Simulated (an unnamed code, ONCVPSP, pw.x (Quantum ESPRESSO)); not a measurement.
## Ir (Z = 77): does the ONCV potential hold in the solid?

- Element: iridium
- Generator: ONCVPSP 4.0.1.1 (patched build)
- Type: optimised norm-conserving Vanderbilt (ONCV)
- Functional: PBE
- Relativity: scalar-relativistic
- Frozen core: [Kr] 4d10 4f14
- Valence charge: 17
- Reference configuration: 5s2 5p6 5d8 6s1
- Partial waves: 5s+6s: rc 1.60 bohr, ncon 4, nbas 8, qcut 7.1 1/bohr, 3 projectors, debl 1 Ha; 5p: rc 1.45 bohr, ncon 4, nbas 8, qcut 9 1/bohr, 2 projectors, debl 1 Ha; 5d: rc 2.50 bohr, ncon 5, nbas 9, qcut 5.1 1/bohr, 2 projectors, debl 1.3 Ha
- Local potential: polynomial inside 1.10 bohr (lpopt 3, dvloc0 0 Ha)
- Core correction: none

In the p channel the program set the typed energies aside and used -1.922, 0.250 Ha.

Crystal test: sc Ir in pw.x 7.5, no spin, 13³ k-points, Fermi–Dirac smearing 0.01 Ry, cutoffs 85/340 Ry. The reference is all-electron LAPW (unnamed code) with the same functional, mesh and smearing; V0 and B0 come from Birch–Murnaghan fits to the pressures at five volumes. Errors are pseudo minus all-electron; Δ is the rms difference of the E(V) curves that follow from these fits, minima aligned, over ±6 % about the mean V0. Mesh and smearing are coarse, so the numbers serve the comparison and aren't converged zero-temperature values; the lattice is a test structure that the element need not adopt.

| V (Å³/atom) | P all-electron (GPa) | P pseudo (GPa) |
| --- | --- | --- |
| 16.105 | 15.75 | 11.93 |
| 16.529 | 7.96 | 4.49 |
| 16.953 | 1.24 | -1.91 |
| 17.377 | -4.54 | -7.42 |
| 17.801 | -9.51 | -12.14 |

All-electron: a0 = 2.573 Å (V0 = 17.04 Å³/atom), B0 = 242.7 GPa.

Pseudopotential: mean pressure error (GPa): -3.19; a0 (Å): 2.562; a0 error (%): -0.43; B0 error (%): +1.6; Δ (meV/atom): 11.8.

Question: At the middle volume, how do free energy and pressure move when the wave cutoff is lowered (ecutrho kept at four times it)?

Answer:

```csv
cutoff (Ry),shift of F (meV/atom),shift of P (GPa)
38,+3102.7,-66.57
51,+707.4,-30.34
68,+40.5,-2.71
```

Input at the middle volume:

```
&control
  calculation='scf', prefix='x', pseudo_dir='./', outdir='./tmp', tstress=.true., disk_io='none'
/
&system
  ibrav=0, nat=1, ntyp=1, ecutwfc=85, ecutrho=340, nbnd=17,
  occupations='smearing', smearing='fd', degauss=0.01
/
&electrons
  conv_thr=1e-09, mixing_beta=0.4, electron_maxstep=70
/
ATOMIC_SPECIES
Ir 1.0 Ir.UPF
CELL_PARAMETERS angstrom
  2.56890979 0.00000000 0.00000000
  0.00000000 2.56890979 0.00000000
  0.00000000 0.00000000 2.56890979
ATOMIC_POSITIONS crystal
Ir 0.0000 0.0000 0.0000
K_POINTS automatic
13 13 13 0 0 0
```

```bash
pw.x < Ir.scf.in > Ir.scf.out
```

Lines of the output:

```
Message from routine setup:
     using ibrav=0 with symmetry is DISCOURAGED, use correct ibrav instead
     lattice parameter (alat)  =       4.8545  a.u.
     unit-cell volume          =     114.4045 (a.u.)^3
     number of electrons       =        17.00
     number of Kohn-Sham states=           17
     kinetic-energy cutoff     =      85.0000  Ry
     charge density cutoff     =     340.0000  Ry
     scf convergence threshold =      1.0E-09
     Exchange-correlation= PBE
     number of k points=    84  Fermi-Dirac smearing, width (Ry)=  0.0100
     iteration #  1     ecut=    85.00 Ry     beta= 0.40
     total energy              =    -209.11667337 Ry
     estimated scf accuracy    <       0.07812006 Ry
     iteration #  2     ecut=    85.00 Ry     beta= 0.40
     total energy              =    -209.12574200 Ry
     estimated scf accuracy    <       0.00362325 Ry
     iteration #  3     ecut=    85.00 Ry     beta= 0.40
     total energy              =    -209.12626448 Ry
     estimated scf accuracy    <       0.00044688 Ry
     iteration #  4     ecut=    85.00 Ry     beta= 0.40
     total energy              =    -209.12629091 Ry
     estimated scf accuracy    <       0.00001100 Ry
     iteration #  5     ecut=    85.00 Ry     beta= 0.40
     total energy              =    -209.12629213 Ry
     estimated scf accuracy    <       0.00000218 Ry
     iteration #  6     ecut=    85.00 Ry     beta= 0.40
     total energy              =    -209.12629247 Ry
     estimated scf accuracy    <       0.00000003 Ry
     iteration #  7     ecut=    85.00 Ry     beta= 0.40
     total energy              =    -209.12629248 Ry
     estimated scf accuracy    <          5.1E-09 Ry
     iteration #  8     ecut=    85.00 Ry     beta= 0.40
     the Fermi energy is    20.6937 ev
!    total energy              =    -209.12629248 Ry
     estimated scf accuracy    <          1.5E-10 Ry
     smearing contrib. (-TS)   =      -0.00708689 Ry
     The total energy is F=E-TS. E is the sum of the following terms:
     one-electron contribution =     -54.51921017 Ry
     hartree contribution      =      35.09327588 Ry
     xc contribution           =     -20.78341434 Ry
     ewald contribution        =    -168.90985696 Ry
     convergence has been achieved in   8 iterations
          total   stress  (Ry/bohr**3)                   (kbar)     P=      -19.08
     Message from routine punch:
     Nothing written, as per user request (disk_io='none')
```

The run at the middle volume (84 k-points, 8 iterations) took about 16 s on one core of a shared host (Intel(R) Xeon(R) Platinum 8488C, 96 threads, 372 GiB, load 25).
